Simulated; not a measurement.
## Structure relaxation of CoPd₃

Level of theory: DFT PBE, scalar-relativistic, plane waves, PAW. Cutoff 420 eV, Γ-centred k mesh, Gaussian smearing, collinear spin, first started from parallel moments.

CoPd₃ was placed on the A15 structure type (Pm-3n, No. 223), with Co in place of Si, Pd in place of Cr, at a guessed volume.

```yaml
crystal:
  lattice:
    - [4.88179, 0.00000, 0.00000]
    - [0.00000, 4.88179, 0.00000]
    - [0.00000, 0.00000, 4.88179]
  atoms:
    - { symbol: Co, position: [0.00000, 0.00000, 0.00000] }
    - { symbol: Co, position: [0.50000, 0.50000, 0.50000] }
    - { symbol: Pd, position: [0.00000, 0.50000, 0.25000] }
    - { symbol: Pd, position: [0.00000, 0.50000, 0.75000] }
    - { symbol: Pd, position: [0.25000, 0.00000, 0.50000] }
    - { symbol: Pd, position: [0.75000, 0.00000, 0.50000] }
    - { symbol: Pd, position: [0.50000, 0.75000, 0.00000] }
    - { symbol: Pd, position: [0.50000, 0.25000, 0.00000] }
```

Cell and atoms relax at zero pressure; the relaxation can't lower the symmetry of the start. After a coarse first stage the cell is made exact in the group found at 0.06 Å.

Formation energies are uncorrected and refer to the elements' standard structures at the same level.

**Question.** What does it relax into?

**Answer.** It keeps Pm-3n (No. 223). The result has the A15 structure. Conventional cell: a = 4.920 Å. Co is coordinated by 12 Pd at 2.75 Å; Pd is coordinated by 2 Pd at 2.46 Å, 4 Co at 2.75 Å and 8 Pd at 3.01 Å.

```cif
data_structure
_symmetry_space_group_name_H-M 'Pm-3n'
_symmetry_Int_Tables_number 223
_cell_length_a 4.9201
_cell_length_b 4.9201
_cell_length_c 4.9201
_cell_angle_alpha 90.000
_cell_angle_beta 90.000
_cell_angle_gamma 90.000
_cell_volume 119.10
loop_
_atom_site_label
_atom_site_type_symbol
_atom_site_symmetry_multiplicity
_atom_site_Wyckoff_symbol
_atom_site_fract_x
_atom_site_fract_y
_atom_site_fract_z
_atom_site_occupancy
Co1 Co 2 a 0.00000 0.00000 0.00000 1
Pd1 Pd 6 c 0.00000 0.50000 0.25000 1
```

**Question.** What are its volume, energy, gap and moment?

**Answer.** The volume per atom is 14.89 Å³, the density is 10.55 g/cm³ and the energy over the elements is 0.20 eV/atom. The gap on the 8×8×8 mesh is 0 eV (a metal). The net moment per atom is 0.74 μB and the largest site moment is 2.19 μB.

The final run used a 8×8×8 mesh on its 8-atom cell and 0.10 eV smearing. The k mesh leaves about 4 meV/atom of noise in metals. Symmetry constrained the relaxation, so the result can be a saddle point.

Cost: 3 runs of about 8.6 core-minutes in all, on Arm Neoverse V1 (shared hosts).